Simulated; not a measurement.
# NiS (partly substituted structure): how the settings move a single-point run, part 3 of 3

How sensitive is a single-point run of NiS (partly substituted structure) to its settings? A reference run comes first, then four runs with altered input.

Reference level DFT PBE, plane waves, PAW, scalar-relativistic, collinear spin. The steps go on from the part before.

### Step 6. Changing settings: occupations.method methfessel_paxton, occupations.width 0.005, hubbard.sites [{species: Ni, l: d, u_eff: 4.0}], hubbard.double_counting fll, ecutrho_ratio 12

File input.yaml:

```yaml
crystal:
  lattice:
    - [1.734701, 3.027996, -0.00797]
    - [-1.748367, 3.035887, 0.005328]
    - [-0.019464, -0.002233, 5.075322]
  atoms:
    - { symbol: Ni, position: [0.996261, 0.01998, 0.999772] }
    - { symbol: Ni, position: [0.01984, 0.989987, 0.498091] }
    - { symbol: S, position: [0.319082, 0.324928, 0.228434] }
    - { symbol: S, position: [0.66024, 0.664066, 0.753585] }
kpoints:
  mp_grid: { grid: [6, 6, 4], shift: [0.5, 0.5, 0.5] }
magnetization:
  spin_polarized: true
scf:
  occupations: { method: methfessel_paxton, width: 0.005 }
hamiltonian:
  pseudopotentials: { kind: paw }
  xc: pbe
  hubbard: { sites: [{ species: Ni, l: d, u_eff: 4.0 }], double_counting: fll }
basis:
  ecutwfc: 420
  ecutrho_ratio: 12
output:
  forces: true
  stress: true
  eigenvalues: true
```

Launch:

```console
> dft run input.yaml --threads 1 --pin off --max-ram 2560MiB --backend cpu --events-out ev --progress --plain --runs-dir out
```

Output:

```text
Warning: RAYON_NUM_THREADS=1 ignored (pool sized by the plan → 1); use --threads N
Ni: projections on atomic orbitals take those of the free atom [Ne] 3s2 3p6 3d8 4s2, of charge +0.00 (hamiltonian.pseudopotentials.projection_atoms); the dataset's partial waves leave at most 1.6e-6 of an orbital's norm unspanned inside its sphere
S: projections on atomic orbitals take those of the free atom [Ne] 3s2 3p4, of charge +0.00 (hamiltonian.pseudopotentials.projection_atoms); the dataset's partial waves leave at most 1.6e-7 of an orbital's norm unspanned inside its sphere
band count auto-derived: 30 (N_el = 48.0; filled up to band 24; 29 by the electrons, moments and atoms)
Engine: dft, x86_64-unknown-linux-gnu
Pseudopotentials: kind: paw
Pseudopotential: Ni, paw, valence charge 18, recommended cutoff 420 eV (normal), Ni.paw
Pseudopotential: S, paw, valence charge 6, recommended cutoff 420 eV (normal), S.paw
Functional definition: PBE
  parameter kappa = 0.804
  parameter beta = 0.06672455060314922
  exchange = pbe_x(kappa = kappa, mu = beta*pi^2/3)
  correlation = pbe_c(beta = beta)
Crystal: 4 atoms, lattice volume = 53.597 Å³
Basis set: ecut = 420 eV, 1041 PW (Γ), exchange–correlation on 90×90×120 points (8 copies of the dense FFT grid, shifted against one another)
Bands: 30, of which v1, the nominal top of the filled ones, is band 24 counted from 1 (23 counted from 0)
Symmetry: 1 space group operations
Space group: P1 (ITA 1), of the structure as read, at distance tolerance 3.8e-5 Å
k-points: 72 of 144 (time reversal used)
Non-local potential: Ni, projectors of the file, l = 0: 3, l = 1: 2, l = 2: 3, l = 3: 1
Non-local potential: S, projectors of the file, l = 0: 2, l = 1: 2, l = 2: 2
PAW form: soft (Blöchl's): semilocal exchange-correlation on the pseudo side does not see the compensation charge
PAW one-centre angular grid: Ni, 590 points (default); XC on 64 Gauss nodes
PAW one-centre angular grid: S, 110 points (default); XC on 64 Gauss nodes
Initial density: superposition of atomic densities (chi_scale 0.1, normalization cell, long waves kept (reshape's long-wave potential 0.01 eV rms))
Initial wavefunctions: pseudopotential atomic-orbital guess
Functional: x = pbe(κ = 0.804, μ = 0.2195149727645171), c = pbe(β = 0.06672455060314922)
SCF iter   1: F=—  HF=-13487.151815 eV  |F-HF|=—  |Δ(HF+E_count)|=         —  Δρ=1.52e-1 (↑1.52e-1 ↓1.52e-1)  dr2=4.24e1  dr2_m=0.00e0  M=0.000 μB ∫|m|=0.000 μB  β_m=0.30  ethr=3.10e-3  ⟨swp⟩=4.8  Hψ=8076  notcnv=0
preconditioner: auto → Resta (q_TF=auto, 2.679 Å⁻¹)  ε∞=8.7  [insulator: Δε(μ)=0.014 eV  Ē_g=10.328 eV  σ=0.005 eV  W_gap=1.06  n_scr=22 (ndim 8)  ℏωp=28.7 eV  f_vac=0.000  D(μ)=-0.80/eV (n_scr^D=0)  ε∞_Penn≈8.7]
spin=Collinear: Resta preconditioning applied to the charge; magnetization (m = ρ↑ − ρ↓) channel mixes plain (no charge-response kernel on spin).
SCF iter   2: F=—  HF=-13481.133612 eV  |F-HF|=—  |Δ(HF+E_count)|=    6.02e0  S|Δr|=    0.00e0  Δρ=3.78e-2 (↑3.78e-2 ↓3.78e-2)  dr2=1.12e0  dr2_m=0.00e0  M=0.000 μB ∫|m|=0.000 μB  β_m=0.28  ethr=3.10e-3  ⟨swp⟩=3.4  Hψ=5566  notcnv=0  defer=114
SCF iter   3: F=—  HF=-13480.577378 eV  |F-HF|=—  |Δ(HF+E_count)|=   5.56e-1  S|Δr|=    0.00e0  Δρ=2.19e-2 (↑2.19e-2 ↓2.19e-2)  dr2=1.36e0  dr2_m=0.00e0  M=0.000 μB ∫|m|=0.000 μB  β_m=0.46  ethr=2.34e-3  ⟨swp⟩=2.3  Hψ=4122  notcnv=0  defer=115
SCF iter   4: F=—  HF=-13481.043945 eV  |F-HF|=—  |Δ(HF+E_count)|=   4.67e-1  S|Δr|=    0.00e0  Δρ=9.57e-2 (↑9.57e-2 ↓9.57e-2)  dr2=1.62e1  dr2_m=0.00e0  M=0.000 μB ∫|m|=0.000 μB  β_m=0.28  ethr=2.34e-3  ⟨swp⟩=2.7  Hψ=4248  notcnv=0  defer=116  recentre
SCF iter   5: F=—  HF=-13477.432324 eV  |F-HF|=—  |Δ(HF+E_count)|=    9.08e0  S|Δr|=    2.65e1  Δρ=1.48e-1 (↑1.05e-1 ↓1.48e-1)  dr2=1.27e0  dr2_m=7.69e0  M=4.000 μB ∫|m|=4.001 μB  ethr=2.34e-3  ⟨swp⟩=2.1  Hψ=3614  notcnv=0  defer=118
Mixer restart at iter 5: flushing history
SCF iter   6: F=—  HF=-13479.584609 eV  |F-HF|=—  |Δ(HF+E_count)|=         —  Δρ=7.06e-2 (↑7.06e-2 ↓4.68e-2)  dr2=3.31e-1  dr2_m=1.63e0  M=1.720 μB ∫|m|=1.754 μB  β_m=0.28  ethr=2.34e-3  ⟨swp⟩=3.9  Hψ=8841  notcnv=0  defer=36
SCF iter   7: F=—  HF=-13480.128943 eV  |F-HF|=—  |Δ(HF+E_count)|=   5.44e-1  S|Δr|=    0.00e0  Δρ=5.40e-2 (↑4.89e-2 ↓5.40e-2)  dr2=1.28e-1  dr2_m=1.27e0  M=1.443 μB ∫|m|=1.480 μB  β_m=0.64  ethr=6.89e-4  ⟨swp⟩=2.3  Hψ=6753  notcnv=0  defer=175
SCF iter   8: F=—  HF=-13481.093591 eV  |F-HF|=—  |Δ(HF+E_count)|=   9.65e-1  S|Δr|=    0.00e0  Δρ=6.51e-2 (↑5.36e-2 ↓6.51e-2)  dr2=5.49e0  dr2_m=1.69e-1  M=1.378 μB ∫|m|=1.404 μB  β_m=0.44  ethr=2.66e-4  ⟨swp⟩=3.0  Hψ=9203  notcnv=0  defer=231  recentre
SCF iter   9: F=—  HF=-13481.150122 eV  |F-HF|=—  |Δ(HF+E_count)|=   5.65e-2  S|Δr|=    0.00e0  Δρ=6.34e-2 (↑5.17e-2 ↓6.34e-2)  dr2=5.30e0  dr2_m=1.02e-1  M=1.278 μB ∫|m|=1.293 μB  β_m=0.36  ethr=2.66e-4  ⟨swp⟩=3.2  Hψ=9847  notcnv=0  defer=217
[... 27 lines left out ...]
SCF iter  37: F=-13481.483952 eV  HF=-13481.479999 eV  |F-HF|=3.95e-3  |Δ(HF+E_count)|=   3.85e-4  S|Δr|=    0.00e0  Δρ=4.81e-3 (↑4.54e-3 ↓4.81e-3)  dr2=1.07e-4  dr2_m=1.07e-2  M=0.000 μB ∫|m|=2.646 μB  β_m=0.97  ethr=6.86e-7  ⟨swp⟩=2.2  Hψ=7983  notcnv=0  defer=243
SCF iter  38: F=-13481.485931 eV  HF=-13481.483902 eV  |F-HF|=2.03e-3  |Δ(HF+E_count)|=   3.90e-3  S|Δr|=    0.00e0  Δρ=3.74e-3 (↑3.74e-3 ↓3.21e-3)  dr2=2.29e-4  dr2_m=5.85e-3  M=0.000 μB ∫|m|=2.747 μB  β_m=0.99  ethr=2.23e-7  ⟨swp⟩=3.1  Hψ=11447  notcnv=0  defer=243
SCF iter  39: F=-13481.486661 eV  HF=-13481.486981 eV  |F-HF|=3.19e-4  |Δ(HF+E_count)|=   3.08e-3  S|Δr|=    0.00e0  Δρ=7.36e-4 (↑3.75e-4 ↓7.36e-4)  dr2=3.73e-4  dr2_m=4.46e-5  M=0.000 μB ∫|m|=2.709 μB  β_m=0.99  ethr=2.23e-7  ⟨swp⟩=3.1  Hψ=10509  notcnv=0  defer=243
SCF iter  40: F=-13481.486965 eV  HF=-13481.486984 eV  |F-HF|=1.88e-5  |Δ(HF+E_count)|=   3.15e-6  S|Δr|=    0.00e0  Δρ=1.49e-4 (↑1.49e-4 ↓1.43e-4)  dr2=1.75e-5  dr2_m=2.15e-6  M=0.000 μB ∫|m|=2.709 μB  β_m=0.92  ethr=2.23e-7  ⟨swp⟩=2.0  Hψ=7182  notcnv=0  defer=243
SCF iter  41: F=-13481.486949 eV  HF=-13481.486993 eV  |F-HF|=4.44e-5  |Δ(HF+E_count)|=   9.32e-6  S|Δr|=    0.00e0  Δρ=2.18e-4 (↑2.18e-4 ↓1.60e-4)  dr2=4.45e-5  dr2_m=2.27e-6  M=0.000 μB ∫|m|=2.710 μB  β_m=0.68  ethr=3.64e-8  ⟨swp⟩=2.0  Hψ=8003  notcnv=0  defer=243
SCF iter  42: F=-13481.486972 eV  HF=-13481.486989 eV  |F-HF|=1.65e-5  |Δ(HF+E_count)|=   4.43e-6  S|Δr|=    0.00e0  Δρ=1.30e-4 (↑1.30e-4 ↓9.80e-5)  dr2=1.81e-5  dr2_m=9.61e-7  M=0.000 μB ∫|m|=2.710 μB  β_m=0.75  ethr=3.64e-8  ⟨swp⟩=2.0  Hψ=5807  notcnv=0  defer=243
SCF iter  43: F=-13481.486987 eV  HF=-13481.486987 eV  |F-HF|=3.89e-8  |Δ(HF+E_count)|=   1.68e-6  S|Δr|=    0.00e0  Δρ=4.72e-5 (↑3.23e-5 ↓4.72e-5)  dr2=8.75e-7  dr2_m=3.37e-7  M=0.000 μB ∫|m|=2.709 μB  β_m=0.88  ethr=3.64e-8  ⟨swp⟩=1.6  Hψ=4517  notcnv=0  defer=243
SCF iter  44: F=-13481.486988 eV  HF=-13481.486988 eV  |F-HF|=1.47e-7  |Δ(HF+E_count)|=   6.47e-7  S|Δr|=    0.00e0  Δρ=1.74e-5 (↑1.32e-5 ↓1.74e-5)  dr2=1.42e-7  dr2_m=5.32e-8  M=0.000 μB ∫|m|=2.709 μB  β_m=0.94  ethr=1.82e-9  ⟨swp⟩=2.6  Hψ=6196  notcnv=0  defer=243
SCF iter  45: F=-13481.486988 eV  HF=-13481.486988 eV  |F-HF|=2.11e-8  |Δ(HF+E_count)|=   5.31e-7  S|Δr|=    0.00e0  Δρ=1.46e-5 (↑5.23e-6 ↓1.46e-5)  dr2=6.36e-8  dr2_m=2.45e-8  M=0.000 μB ∫|m|=2.709 μB  β_m=0.97  ethr=2.08e-10  ⟨swp⟩=9.1  Hψ=20750  notcnv=0
SCF iter  46: F=-13481.486988 eV  HF=-13481.486988 eV  |F-HF|=1.79e-8  |Δ(HF+E_count)|=   6.13e-8  S|Δr|=    0.00e0  Δρ=5.40e-6 (↑2.08e-6 ↓5.40e-6)  dr2=1.98e-8  dr2_m=2.30e-9  M=0.000 μB ∫|m|=2.709 μB  ethr=1.33e-10  ⟨swp⟩=4.2  Hψ=15051  notcnv=0
SCF 1 converged in 46 iterations: F = -13481.486988 eV  dr2 = 1.98e-8
this state was not tested for a lower state beside it, because cold or Methfessel-Paxton smearing, or corrected tetrahedra, fill the levels in a way that the test cannot read (fill_not_monotonic; see scf.lower_state_search)
SCF converged after 46 iterations
Magnetization: 0.0000 μB (24.0000 up, 24.0000 down)
Absolute magnetization: 2.7105 μB (∫|ρ↑−ρ↓|, with the PAW one-centre terms)
Spin contamination: 1.4563 ħ² per cell (⟨S²⟩ above its minimum at these occupations)
Per-site moments (μB) at R_I (Å): [(-1.1431464281229127, 0.9192090338399278), (1.1884734388126736, 0.9561400830836722), (-0.013603091003256311, 0.9192090338399278), (-0.005085245877641149, 0.9524163675652999)]
Free energy (F): -13481.486988 eV
Harris-Foulkes:  -13481.486988 eV  (|F-HF|=1.79e-8)
Internal energy: -13481.486988 eV  (E = F + TS)
E sigma→0 (E₀):  -13481.486988 eV
Fermi energy:    13.244553 eV
Step filling:    the computed levels leave a gap of 0.4614 eV = 92.3 smearing widths at the electron count; against every level under it full and every level over it empty, smearing changes F+E_penalty+E_count by +0.00e0 meV and its σ→0 estimate by +0.00e0 meV
--- Per-component energies (eV) ---
  E_band       = -722.721091
  E_kinetic    = 780.436392
  E_local      = -9010.197590  (includes V_loc(G=0)·N_el)
  E_nonlocal   = 1341.668763
  E_hartree    = 3831.113855
  E_xc         = -363.813541
  E_vxc        = -393.732517  (∫ρ·V_xc dr)
  E_hubbard    = 2.547983  (on-site DFT+U / exact-exchange correction)
  E_vhub       = -29.529192  (the Hubbard potential's part of the band-sum identity)
  E_paw        = -4468.337455  (= ΣΔE_a)
  E_vpaw       = -1073.586387  (= ΣTr[D̂ρ^β])
  E_aug_tail   = 0.000032  (compensation charges beyond the density's cutoff)
  E_ewald      = -5594.905428
  E_smearing   = -0.000000  (= −TS)
  E_closure    = -0.000000  (closes the sum)
  Σ components = -13481.486988   (vs F -13481.486988, Δ=0.00e0)
--- Forces (eV/Å), atoms counted from 1 ---
  atom   1  Ni     0.12843073    -0.84822593    -0.39368524
  atom   2  Ni    -0.23375691    -0.47844781    -0.11236699
  atom   3  S      0.03283261     0.93489271     1.06742271
  atom   4  S      0.07249359     0.39178031    -0.56137132
  max |Σ_I F_I| component: 8.36e-7 eV/Å
--- Stress (GPa, compression-positive) ---
        8.346533       0.430059       0.994231
        0.430091       9.211047       1.054825
        0.994140       1.054784      16.497243
  P = ⅓ Tr σ = 11.3516 GPa (113.516 kbar)
--- Band table (eV; the first three rows and the last of 144) ---
  k-point 0 ↑: bands = ["-91.1397", "-89.6915", "-51.5485", "-51.5400", "-51.5291", "-50.1462", "-50.1301", "-50.1191", "-2.3484", "0.0506", "5.7632", "7.0400", "7.0907", "7.7991", "8.3562", "8.3969", "9.0052", "9.1499", "10.2345", "10.4463", "11.0802", "11.4637", "12.0008", "12.7865", "14.4770", "14.6453", "17.1974", "18.1511", "19.7155", "19.9564"]
  k-point 1 ↑: bands = ["-91.1394", "-89.6912", "-51.5481", "-51.5396", "-51.5291", "-50.1462", "-50.1301", "-50.1206", "-1.8614", "-0.8271", "6.7951", "7.2012", "7.4093", "7.9918", "8.4457", "8.5429", "8.6807", "8.9680", "9.6786", "9.9709", "10.6627", "11.3414", "12.2149", "12.6539", "14.4088", "14.5109", "18.0829", "18.7347", "19.8952", "20.0560"]
  k-point 2 ↑: bands = ["-91.1394", "-89.6912", "-51.5481", "-51.5396", "-51.5291", "-50.1462", "-50.1301", "-50.1206", "-1.8631", "-0.8244", "6.8190", "7.1722", "7.3878", "7.9692", "8.3505", "8.6207", "8.8144", "8.8965", "9.6898", "10.0149", "10.7424", "11.1749", "12.3740", "12.5019", "14.3095", "14.6424", "18.0880", "18.7089", "19.8283", "20.0601"]
  k-point 71 ↓: bands = ["-91.1616", "-89.6227", "-51.6008", "-51.5828", "-51.5077", "-50.0793", "-50.0551", "-50.0519", "-0.5645", "-0.1117", "5.4213", "6.7174", "7.0763", "7.6990", "8.0528", "8.6657", "8.8347", "9.0598", "9.2476", "9.7055", "9.9556", "10.2409", "11.2468", "11.7745", "14.1213", "14.4453", "17.5000", "17.9068", "18.7941", "20.4152"]
Occupation matrices written to <dir>
```

Wall time 56 s (1 thread of AMD EPYC 9R45 (Zen 5), shared host); peak memory 0.66 GiB.

Changing the smearing, Hubbard U and numerical grids moves the energy by +765.8 meV/atom (σ→0 values), and the pressure goes from 1.0 to 11.4 GPa, a gap of 0.46 eV opens on the mesh, the absolute moment goes from 0.00 to 2.71 μB and the largest force goes from 0.88 to 1.42 eV/Å. The U term adds an energy of its own, so the shift says nothing about which run is better. Cost: 46 SCF cycles against 25, 56 s against 21 s.

### Step 7. All runs together

This closing draws on all 3 parts.

```tsv
run	ending	energy change	pressure (GPa)	gap (eV)	abs. moment (μB)	force (eV/Å)	cycles	time
reference	converged	0	1.0	0.00	0.00	0.88	25	21 s
1: lower_state_search off	converged	0.0 meV/atom	1.0	0.00	0.00	0.88	25	23 s
2: mixing.algorithm anderson, mixing.beta 0.3, n_extra_bands 4	converged	0.0 meV/atom	1.0	0.00	0.00	0.88	26	19 s
3: n_extra_bands 1, hubbard.sites [{species: Ni, l: d, u_eff: 4.0}], hubbard.double_counting fll	converged	+779.0 meV/atom (U changed: no physical gain or loss)	11.3	-	2.70	1.41	47	2 min
4: occupations.method methfessel_paxton, occupations.width 0.005, hubbard.sites [{species: Ni, l: d, u_eff: 4.0}], hubbard.double_counting fll, ecutrho_ratio 12	converged	+765.8 meV/atom (σ→0) (U changed: no physical gain or loss)	11.4	0.46	2.71	1.42	46	56 s
```

Times don't compare one to one where runs were asked for different outputs or read a saved state (see the inputs); cycles may leave out searches for a lower state.

Residual by cycle in the longest SCF loop of each run; runs are numbered as in the table. The quantity is the density residual dr2, in eV.

```tsv
cycle	reference	run 1	run 2	run 3	run 4
1	34.6	34.6	34.6	42.5	42.4
5	1.03	1.03	0.625	0.726	1.27
9	31.6	31.6	0.0288	0.00729	5.3
14	7.2e-4	7.2e-4	3.4e-4	0.0769	0.00915
18	1.1e-4	1.1e-4	1.5e-6	0.0174	0.00156
22	8.8e-6	8.8e-6	1.4e-6	0.0209	0.00221
26	-	-	5.6e-8	0.00514	0.107
30	-	-	-	0.0151	0.704
34	-	-	-	6.6e-4	0.0182
39	-	-	-	0.00924	3.7e-4
43	-	-	-	6.0e-4	8.7e-7
47	-	-	-	2.4e-8	-
```

**Reading.** Of the converged runs whose energies compare with the reference's, none moves it noticeably. A changed U is a change of model: its shifts are not errors of convergence.

Caveats on the reference run: it ends with small moments or none, though an odd electron count or open d shells could carry moments; its mesh is coarse for a cell with so small a gap or none; the structure is made up and not relaxed.
